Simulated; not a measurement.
Method: DFT PBE, scalar-relativistic, plane waves, PAW. All cells share a 420 eV cutoff and Γ-centred k meshes spaced at most about 0.3 Å⁻¹ (about 0.25 or finer for metals, 2π included). No spin polarisation.

All energies are static (0 K, no zero-point motion).

Two forms of Mg3ZnTe were relaxed alike.

A.

```cif
data_structure
_symmetry_space_group_name_H-M 'Pm-3m'
_symmetry_Int_Tables_number 221
_cell_length_a 5.5199
_cell_length_b 5.5199
_cell_length_c 5.5199
_cell_angle_alpha 90.000
_cell_angle_beta 90.000
_cell_angle_gamma 90.000
_cell_volume 168.19
loop_
_atom_site_label
_atom_site_type_symbol
_atom_site_symmetry_multiplicity
_atom_site_Wyckoff_symbol
_atom_site_fract_x
_atom_site_fract_y
_atom_site_fract_z
_atom_site_occupancy
Mg1 Mg 3 c 0.00000 0.50000 0.50000 1
Zn1 Zn 1 a 0.00000 0.00000 0.00000 1
Te1 Te 1 b 0.50000 0.50000 0.50000 1
```

B.

```cif
data_structure
_symmetry_space_group_name_H-M 'P6/mmm'
_symmetry_Int_Tables_number 191
_cell_length_a 6.1409
_cell_length_b 6.1409
_cell_length_c 5.6341
_cell_angle_alpha 90.000
_cell_angle_beta 90.000
_cell_angle_gamma 120.000
_cell_volume 184.00
loop_
_atom_site_label
_atom_site_type_symbol
_atom_site_symmetry_multiplicity
_atom_site_Wyckoff_symbol
_atom_site_fract_x
_atom_site_fract_y
_atom_site_fract_z
_atom_site_occupancy
Mg1 Mg 3 f 0.50000 0.00000 0.00000 1
Zn1 Zn 1 b 0.00000 0.00000 0.50000 1
Te1 Te 1 a 0.00000 0.00000 0.00000 1
```

Question: Which would you expect to be lower, and how large is the difference?

Answer: B is lower, by 127 meV/atom. A has the antiperovskite type, space group Pm-3m (No. 221), 33.6 Å³/atom and no gap on its mesh; B has space group P6/mmm (No. 191), 36.8 Å³/atom and no gap. Counting Mg or Zn atoms around Te (for each partner element, those within 1.25 times its shortest distance or 1.15 times the sum of covalent radii, where it is the nearest in units of that sum or under 1.3), A has Te 6 and B has Te 8. The lower one is the more open, so pressure narrows the difference. Even the lower one lies +0.31 eV/atom against the reference forms of the elements (uncorrected), so neither is stable at this level. Both come from invented guesses. The lowest form computed isn't among them: it has the antiperovskite type, space group Pm-3m (No. 221), 25.8 Å³/atom and lies 280 meV/atom below the best shown.

These runs have no spin–orbit coupling, which can matter for Te. Cells relaxed within their symmetry can be saddle points. Some types were kept out of the candidates beforehand, so the set may lack a known form.
